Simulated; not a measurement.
# NiAs-type LuBi

Method: PBE, scalar-relativistic; no spin polarisation; PAW, 420 eV, Γ-centred 8×8×6 mesh, 0.05 eV Gaussian smearing; PAW files: the program's generated set soft_2.

```
Lu Bi
1.0
     4.41209    0.00000    0.00000
    -2.20604    3.82098    0.00000
     0.00000    0.00000    7.35849
Lu Bi
2 2
Direct
  0.00000 0.00000 0.00000
  0.00000 0.00000 0.50000
  0.33333 0.66667 0.25000
  0.66667 0.33333 0.75000
```

This is a trial structure: such lanthanide and actinide compounds mostly take the rock-salt structure.

The geometry was relaxed with PBE and stays fixed; the gap of the first row includes a band path, the others are on their meshes. A negative pressure means that the level wants a smaller cell.

| level | k-mesh | gap (eV) | P (GPa) | f electrons (Löwdin) | rough cost (core-min) |
| --- | --- | --- | --- | --- | --- |
| PBE | 8×8×6 | metal | 0.0 | 14.00 | – |
| PBE with spin–orbit coupling | 8×8×6 | metal | -0.3 | 14.00 | 3 |
| PBEsol | 8×8×6 | metal | -2.7 | 14.00 | 0.3 |
| LDA | 8×8×6 | metal | -4.6 | 14.00 | 0.3 |

Problem. What do the gap and the pressure become under r²SCAN (8×8×6, 500 eV)?

Solution. Gap zero (metallic), pressure -1.0 GPa; cost roughly 40 core-seconds.

**Reading the ladder.**

To first order a pressure P at this geometry moves the equilibrium volume by ΔV/V ≈ P/B0, with B0 = 53 GPa from PBE's equation of state: PBE with spin–orbit coupling −0.34/52.9 = −0.6 %, about 30.8 Å³/atom; r²SCAN −1.00/52.9 = −1.9 %, about 30.4 Å³/atom; PBEsol −2.66/52.9 = −5.0 %, about 29.5 Å³/atom; LDA −4.57/52.9 = −8.6 %, about 28.3 Å³/atom (from 31.01). These are estimates, not relaxations, and those over 6 % overshoot where the cell shrinks, since it stiffens.

The pressures rise from LDA over PBEsol to PBE. The gradient terms favour an uneven density and so weaken the binding; PBEsol's are smaller than PBE's, and LDA has none.

Pressures are a third of the stress tensor's trace; costs are rough, on shared cores (Arm Neoverse V2).
